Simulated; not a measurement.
Theory: DFT PBE, scalar-relativistic, plane waves, PAW. All cells share a 420 eV cutoff and Γ-centred k meshes spaced about 0.3 Å⁻¹ or finer (0.25 for metals, 2π included). No spin polarisation.

These relaxed cells of SnGe₃Te₄ both derive from the rock-salt structure, more or less distorted, and differ in how Sn and Ge are arranged on its sites.

Cell 1.

```
CELL_PARAMETERS angstrom
2.14668 1.23939 14.70927
-2.14668 1.23939 14.70927
0.00000 -2.47878 14.70927
ATOMIC_POSITIONS crystal
Sn 0.99940 0.99940 0.99940
Ge 0.49950 0.49950 0.49950
Ge 0.75238 0.75238 0.75238
Ge 0.24671 0.24671 0.24671
Te 0.13295 0.13295 0.13295
Te 0.38587 0.38587 0.38587
Te 0.88021 0.88021 0.88021
Te 0.62698 0.62698 0.62698
```

Cell 2.

```
CELL_PARAMETERS angstrom
-3.06153 3.06153 6.11095
3.06153 -3.06153 6.11095
3.06153 3.06153 -6.11095
ATOMIC_POSITIONS crystal
Sn 0.00000 0.00000 0.00000
Ge 0.75000 0.25000 0.50000
Ge 0.25000 0.75000 0.50000
Ge 0.50000 0.50000 0.00000
Te 0.00000 0.50000 0.50000
Te 0.25666 0.25666 0.00000
Te 0.50000 0.00000 0.50000
Te 0.74334 0.74334 0.00000
```

Question: Which of the two orders is favoured, and by what margin per atom?

Answer: Cell 1 (R3m) is lower; cell 2 (I4/mmm) lies 25 meV/atom higher. Cell 1, 29.4 Å³/atom, gap 0.53 eV on its mesh: Sn is surrounded by 3 Te at 3.02 Å and 3 Te at 3.41 Å; around Ge on its first site lie 3 Te at 2.88 Å and 3 Te at 3.24 Å; around Ge on its second site lie 3 Te at 2.88 Å and 3 Te at 3.24 Å; Te on its first site is surrounded by 3 Ge at 2.88 Å and 3 Ge at 3.24 Å; 4 more sites not described. Cell 2, 28.6 Å³/atom, no gap on its mesh: around Sn lie 6 Te at 3.06–3.14 Å; Ge on a site of symmetry -4m2 is surrounded by 6 Te at 3.06 Å; Ge on a site of symmetry 4/mmm is surrounded by 6 Te at 2.97–3.06 Å; Te on a site of symmetry mmm is surrounded by 4 Ge at 3.06 Å and 2 Sn at 3.06 Å; 1 more site not described.

Spin–orbit coupling, which can matter for Te, is left out. Kohn–Sham gaps at this level usually fall short of measured ones. The missing spin–orbit coupling can work the other way here. The zero gap of I4/mmm may come from the functional, which often closes small gaps, or the cell may be a true semimetal. Cells relaxed within their symmetry can be saddle points. Other orderings may lie lower.

The preference for the R3m cell probably owes more to off-centring than to the arrangement of Sn and Ge. Its described cations each have three short and three long Te contacts, whereas the inversion centres at Sn and at one Ge site in I4/mmm forbid such a shift. In rock-salt tellurides, p orbitals shared between opposite bonds favour this Peierls-like distortion, helped by mixing of the cation s lone pair with p states. It strengthens the short bonds, tends to open a gap and leaves a looser structure, in line with the larger volume of R3m.

Off-centring is normally stronger for Ge than for Sn, yet Sn here splits its contacts at least as much, at 3.02 and 3.41 Å. This suggests that Sn follows the polar distortion of the Ge-rich lattice, whose small in-plane spacing pushes its longer bonds towards the stacking axis. The 25 meV/atom is therefore not a pure ordering energy; separating the two contributions would require a polar distorted version of the tetragonal order.

Of two of the runs behind this (PBE cell relaxation; inputs of 8 atoms), the shorter needed 6.7 min of wall time and the longer 12 min, on 1 to 4 threads of Intel Xeon at 2.5 GHz (Skylake/Cascade Lake). Launch command of the longer: `dft run input.yaml --threads 4 --pin off --max-ram 10240MiB --backend cpu --events-out ev --progress --plain --runs-dir out`. The hosts were shared, so the times are rough. The program was a development build.
